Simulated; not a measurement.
Elements on the sites of an ideal zinc blende lattice, at a guessed lattice constant:

```yaml
crystal:
  lattice:
    - [-6.42014, -6.42014, 0.00000]
    - [0.00000, 6.42014, 6.42014]
    - [-6.42013, 6.42014, -6.42014]
  atoms:
    - { symbol: Cd, position: [0.50000, 0.00000, 0.00000] }
    - { symbol: Cd, position: [0.00000, 0.00000, 0.00000] }
    - { symbol: Cd, position: [0.83333, 0.16667, 0.66667] }
    - { symbol: Cd, position: [0.33333, 0.16667, 0.66667] }
    - { symbol: Cd, position: [0.50000, 0.50000, 0.00000] }
    - { symbol: Cd, position: [0.00000, 0.50000, 0.00000] }
    - { symbol: Cd, position: [0.83333, 0.66667, 0.66667] }
    - { symbol: Cd, position: [0.33333, 0.66667, 0.66667] }
    - { symbol: Te, position: [0.33333, 0.16667, 0.91667] }
    - { symbol: Te, position: [0.83333, 0.16667, 0.91667] }
    - { symbol: Te, position: [0.66667, 0.33333, 0.58333] }
    - { symbol: Te, position: [0.16667, 0.33333, 0.58333] }
    - { symbol: Te, position: [0.50000, 0.50000, 0.25000] }
    - { symbol: Te, position: [0.00000, 0.50000, 0.25000] }
    - { symbol: Te, position: [0.33333, 0.66667, 0.91667] }
    - { symbol: Te, position: [0.83333, 0.66667, 0.91667] }
    - { symbol: Te, position: [0.66667, 0.83333, 0.58333] }
    - { symbol: Te, position: [0.16667, 0.83333, 0.58333] }
    - { symbol: Te, position: [0.50000, 0.00000, 0.25000] }
    - { symbol: Te, position: [0.00000, 0.00000, 0.25000] }
    - { symbol: Hg, position: [0.66667, 0.33333, 0.33333] }
    - { symbol: Hg, position: [0.16667, 0.33333, 0.33333] }
    - { symbol: Hg, position: [0.66667, 0.83333, 0.33333] }
    - { symbol: Hg, position: [0.16667, 0.83333, 0.33333] }
```

Cell and atoms were relaxed without symmetry on coarser meshes and computed once more. Level of theory: DFT PBE, scalar-relativistic, plane waves, PAW.

Cutoff 420 eV; k points 4×4×3 on the computed 24-atom cell (Γ-centred); Gaussian smearing, width 0.10 eV; no spin polarisation.

The relaxation ran on 2×2×1 (shifted) and then 2×2×2 k points with a smearing of 0.1 eV, from sites shaken by 0.02 Å.

Question: What does the relaxation give?

Answer: A volume of 36.80 Å³/atom and no gap on the mesh. It lies 0.36 eV/atom below the elements' standard states (static lattices, no corrections for gases). The atoms leave their sites by 0.01 Å (root mean square) and 0.02 Å at most, and the cell stretches by up to 0.6 % at fixed volume.

```
CELL_PARAMETERS angstrom
-6.68147 -6.65109 -0.00177
0.00173 6.65112 6.68063
-6.62718 6.59469 -6.62625
ATOMIC_POSITIONS crystal
Cd 0.50024 0.00016 0.99767
Cd 0.00039 0.00024 0.99786
Cd 0.83392 0.16685 0.66569
Cd 0.33416 0.16727 0.66596
Cd 0.50018 0.50034 0.99789
Cd 0.00070 0.50058 0.99799
Cd 0.83344 0.66681 0.66559
Cd 0.33369 0.66653 0.66588
Te 0.33396 0.16698 0.91630
Te 0.83364 0.16697 0.91604
Te 0.66730 0.33349 0.58420
Te 0.16713 0.33330 0.58387
Te 0.50044 0.50092 0.24788
Te 0.00006 0.50053 0.24800
Te 0.33380 0.66697 0.91600
Te 0.83366 0.66689 0.91599
Te 0.66699 0.83358 0.58399
Te 0.16710 0.83365 0.58439
Te 0.50026 0.00089 0.24782
Te 0.00070 0.00088 0.24772
Hg 0.66667 0.33389 0.33250
Hg 0.16712 0.33449 0.33217
Hg 0.66745 0.83476 0.33241
Hg 0.16686 0.83404 0.33253
```

The final mesh leaves forces up to 0.06 eV/Å and stresses up to 0.4 GPa: the relaxation ran on a coarser mesh, so the cell's shape, its bonds and its energy belong partly to that mesh.

Spin-orbit coupling is left out, which matters for the bands of heavy elements.

Cost: 2 runs of about 25 core-minutes in all (earlier runs that led there not counted), on Intel Xeon Platinum 8259CL (Skylake/Cascade Lake) (shared hosts).